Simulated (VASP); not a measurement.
## VASP inputs for Mg$_{2}$Ge (strained antifluorite)

INCAR

```
NSW = 0
PREC = Accurate
LWAVE = .FALSE.
ISMEAR = -1
GGA = PE
SIGMA = 0.02
LREAL = .FALSE.
NELM = 120
IBRION = -1
NBANDS = 16
ISIF = 2
LASPH = .TRUE.
EDIFF = 1E-7
LCHARG = .FALSE.
ENCUT = 520
```

KPOINTS

```
KPOINTS created by Atomic Simulation Environment
0
Gamma
8 8 8
0 0 0
```

KPOINTS_OPT

```
special points
6
Reciprocal
0.0000000000 0.0000000000 0.0000000000 1
0.5000000000 0.0000000000 0.5000000000 1
0.6250000000 0.2500000000 0.6250000000 1
0.3750000000 0.3750000000 0.7500000000 1
0.5000000000 0.5000000000 0.5000000000 1
0.5000000000 0.2500000000 0.7500000000 1
```

POSCAR

```
Ge Mg
 1.0000000000000000
     0.0000000000000000    3.0510025353999999    3.0510025353999999
     3.0510025353999999    0.0000000000000000    3.0510025353999999
     3.0510025353999999    3.0510025353999999    0.0000000000000000
 Ge  Mg
   1   2
Cartesian
  0.0000000000000000  0.0000000000000000  0.0000000000000000
  1.5255012676999999  1.5255012676999999  1.5255012676999999
  4.5765038030999996  4.5765038030999996  4.5765038030999996
```

VASP ran with the recommended PBE PAW datasets (18 valence electrons in the cell).

What does this run give?

gap between bands v and c 0.01 eV; least direct gap 1.84 eV; pressure 10.3 GPa.

Band v is the last that the valence electrons fill when counted band by band, and c is the next. Levels in eV from the top of v:

| point | v−1 | v | c | c+1 |
| --- | --- | --- | --- | --- |
| Γ | 0.00 | 0.00 | 1.84 | 3.14 |
| X | -2.20 | -2.20 | 0.01 | 0.86 |
| K | -3.83 | -1.83 | 0.79 | 3.49 |
| L | -0.78 | -0.78 | 1.62 | 2.92 |
| W | -3.95 | -3.02 | 2.87 | 4.17 |

Timing: the PBE single point behind this (3 atoms in its input) took 10 s (wall time) on one MPI rank of Intel Xeon 6975P-C. The command was `mpirun -np 1 vasp_std`. The host was shared, so the time is rough.
